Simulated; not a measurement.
Start of a relaxation of YAl₃N₄:

```cif
data_structure
_symmetry_space_group_name_H-M 'Cmmm'
_symmetry_Int_Tables_number 65
_cell_length_a 6.8118
_cell_length_b 9.6334
_cell_length_c 3.4059
_cell_angle_alpha 90.000
_cell_angle_beta 90.000
_cell_angle_gamma 90.000
_cell_volume 223.50
loop_
_atom_site_label
_atom_site_type_symbol
_atom_site_symmetry_multiplicity
_atom_site_Wyckoff_symbol
_atom_site_fract_x
_atom_site_fract_y
_atom_site_fract_z
_atom_site_occupancy
Y1 Y 2 b 0.50000 0.00000 0.00000 1
Al1 Al 2 a 0.00000 0.00000 0.00000 1
Al2 Al 4 f 0.25000 0.25000 0.50000 1
N1 N 4 i 0.50000 0.75000 0.00000 1
N2 N 4 h 0.75000 0.00000 0.50000 1
```

Computed with DFT PBE, scalar-relativistic, plane waves, PAW. Cutoff 420 eV, Gaussian smearing, Γ-centred meshes. Cell and atoms relax first on a coarse mesh and then on a converged one. In between, the cell is made exact in the group found at 0.06 Å. The steps can't lower the symmetry of their start. No spin polarisation in the relaxation; trial moments died out in a coarse test.

A guess keeps its type if space group and coordination stay and the shape of the cell changes little (axis ratios within about 15 %, angles within 6°); the volume may change.

Question: Does it keep its structure type, or change into something else?

Answer: It keeps its type. The symmetry stays Cmmm (No. 65). The volume per atom shrinks by 27.3 %, from 14.0 to 10.1 Å³. The shortest distance goes from 2.41 Å (Al–N and Y–N) to 2.01 Å (Al–N). Counting neighbours within 15 % of an atom's shortest distance, the start has Al 6, N 6, Y 6 and the end Al 6, N 6, Y 6.

Formation energies are uncorrected and refer to the elements' standard structures at the same level (N₂ as a molecule).

Question: At what energy does it end?

Answer: −1.074 eV/atom.

The last run used a 6×6×10 mesh (in the run's order of axes) for its 8-atom cell and Gaussian smearing of 0.02 eV. A structure relaxed within its symmetry needn't be a true minimum. Another cell of YAl3N4 relaxed alike, in P-4m2, lies 148 meV/atom lower, so this cell isn't the stable form at this level.

Wall time of the runs with 8 atoms in the input, where recorded: PBE single point (2 runs), 2 to 8.2 s each; PBE cell relaxation (3 runs), 8.9 to 20 s each. They ran on one thread of AMD EPYC 9R45 (Zen 5). Launch command: `dft run input.yaml --threads 1 --pin off --max-ram 2560MiB --backend cpu --events-out ev --progress --plain --runs-dir out`. This isn't a like-for-like benchmark. The hosts were shared, so the times are rough. The program was a development build.
